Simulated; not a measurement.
SrIr2 in the MgCu2-type structure

The computed numbers are results of r²SCAN, scalar-relativistic (no spin polarisation) in a plane-wave PAW code at 500 eV, Γ-centred 6×6×6 mesh, 0.05 eV Gaussian smearing; PAW files: the program's generated set soft_2.

```yaml
crystal:
  lattice:
    - [0.00000, 3.84679, 3.84679]
    - [3.84679, 0.00000, 3.84679]
    - [3.84679, 3.84679, 0.00000]
  atoms:
    - { symbol: Sr, position: [0.75000, 0.75000, 0.75000] }
    - { symbol: Sr, position: [0.50000, 0.50000, 0.50000] }
    - { symbol: Ir, position: [0.12500, 0.12500, 0.12500] }
    - { symbol: Ir, position: [0.62500, 0.12500, 0.12500] }
    - { symbol: Ir, position: [0.12500, 0.62500, 0.12500] }
    - { symbol: Ir, position: [0.12500, 0.12500, 0.62500] }
```

The compound is reported in the structure type of the start.

The cell is relaxed to zero pressure at this level.

The cell has space group Fd-3m (read at 0.01 Å). In it the stress is 0.12, 0.12, 0.12, 0.00, 0.00, 0.00 GPa and the largest force component 0.000 eV/Å. Each change below starts from this cell, without further relaxation. Stress is in GPa, positive in compression, in the order xx, yy, zz, yz, xz, xy; energies are counted from the cell above and are free energies with the smearing's entropy, which match forces and stress in a metal.

Task: One atom was moved along a Cartesian axis, and these forces appeared. Which atom, and about how far?
```tsv
atom	Fx (eV/Å)	Fy	Fz
Sr1	-0.583	0.000	0.000
Sr2	0.137	0.000	0.000
Ir3	0.124	-0.068	-0.068
Ir4	0.124	0.068	0.068
Ir5	0.100	0.060	-0.060
Ir6	0.100	-0.060	0.060
```

Result: Atom 1 (Sr) is moved by 0.08 Å along x; the energy changes by 23.3 meV per cell.

Task: A single strain component, atoms carried along, gave the stress 2.85, 5.04, 2.85, 0.00, 0.00, 0.00. Which component, and about how large?

Result: An engineering strain of -2 % in yy; the energy changes by 35.6 meV per cell.

Task: All atoms and the cell are disturbed at random:
```
CELL_PARAMETERS angstrom
0.03298 3.90968 3.83135
3.88084 0.02687 3.83746
3.87183 3.90678 0.03588
ATOMIC_POSITIONS crystal
Sr 0.72846 0.78562 0.75495
Sr 0.52352 0.47244 0.48652
Ir 0.11476 0.15481 0.09719
Ir 0.66057 0.12951 0.10353
Ir 0.09730 0.58180 0.16423
Ir 0.12539 0.12583 0.64358
```
Give the energy change, the stress and the forces.

Result: 689.3 meV per cell; stress 4.21, 1.97, 7.59, 0.52, -1.41, 1.68 GPa.
```
atom  Fx (eV/Å)      Fy      Fz
 Sr1     -1.041   0.170  -0.305
 Sr2      1.738  -0.796   0.096
 Ir3     -0.219   1.468  -0.367
 Ir4      0.684  -0.380  -2.002
 Ir5     -0.073   0.230   2.070
 Ir6     -1.087  -0.693   0.507
```

These numbers lack spin–orbit coupling.

The Sr displacement meets a restoring force, most of it balanced by the four Ir atoms together rather than by the other Sr. This fits the Laves structure, where Sr sits in a large cage of the Ir network. The transverse forces on Ir follow from the oblique Sr–Ir contacts.

Under uniaxial compression the lateral stress rises to more than half the axial one, 2.85 against 5.04 GPa. The dense metallic packing thus resists a change of volume more than a change of shape, as expected where delocalised electrons and Ir 5d bonding share the cohesion.

The random disturbance shows anharmonicity: its cell is slightly larger than the relaxed one, yet all three normal stresses are compressive. Probably the shortened contacts repel more strongly than the lengthened ones attract, the same asymmetry that commonly drives thermal expansion.

The positive energy changes show resistance to these particular distortions, but don't establish dynamical stability, which would need the phonons across the whole Brillouin zone.

Time and hardware: 4 timed runs behind this (r2SCAN single point; inputs of 6 atoms) took 3.8 to 19 s of wall time each, on 4 threads of Intel Xeon Platinum 8488C (Sapphire Rapids). Launch command: `dft run input.yaml --threads 4 --pin off --max-ram 7168MiB --backend cpu --events-out ev --progress --plain --runs-dir out`. The hosts were shared, so the times are rough. The program was a development build.
